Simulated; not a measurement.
What DFT gives for CaHBr

```
CELL_PARAMETERS angstrom
3.85079 -0.03915 0.03370
-0.03915 3.82064 -0.01518
0.06910 -0.03113 7.89832
ATOMIC_POSITIONS crystal
Ca 0.97752 0.55847 0.15309
Ca 0.47684 0.01251 0.85192
H 0.01421 0.05154 0.00067
H 0.49913 0.51808 0.97393
Br 0.00964 0.50910 0.68772
Br 0.50922 0.99331 0.33474
```

Level: r2SCAN, no spin polarisation; 500 eV; 5×5×3 (shifted by 0, 0, 0.5 steps) mesh; fermi-dirac occupations (width 0.1 eV); the program, fixed geometry.

Question: Is the cell too large or too small?

Answer: The pressure is 2.2 GPa (compression positive), so with the atoms held at these fractions the cell would first expand; the forces are large, so a full relaxation may end otherwise. The principal stresses 1.2, 2.3, 3.0 GPa differ, so its shape would change too.

Question: What do density and ELF say about some of the short contacts?

Answer: Ca–H at 2.12 Å: least valence density 0.24 e/Å³ and ELF 0.14 there, a closed-shell (ionic or weak) contact. Br–Ca at 2.84 Å: least valence density 0.19 e/Å³ and ELF 0.10 there, a closed-shell (ionic or weak) contact. Br–H at 2.97 Å: least valence density 0.10 e/Å³ and ELF 0.11 there, a closed-shell (ionic or weak) contact. These are pseudo-fields; inside the PAW spheres they differ from the all-electron ones.

Question: Metal or insulator? Give the gap.

Answer: The gap on the k mesh is 4.47 eV; the mesh may miss the band edges, so the true gap of this level can be smaller.

Question: Which atom feels the largest force, and which way?

Answer: The largest is on Ca2: 1.17 eV/Å, components (0.62, 0.27, -0.96). It makes 150° with the line to a nearest neighbour, H3 at 2.12 Å, pointing away from it.

Origin: a strained cell with displaced atoms, so it need not be a known compound. Caveats: an odd or shifted mesh can miss the band edges, so this level's true gap may be smaller.

The run behind this (6 atoms in its input) took 32 s on 2 threads (processor not recorded). The program was a development build.
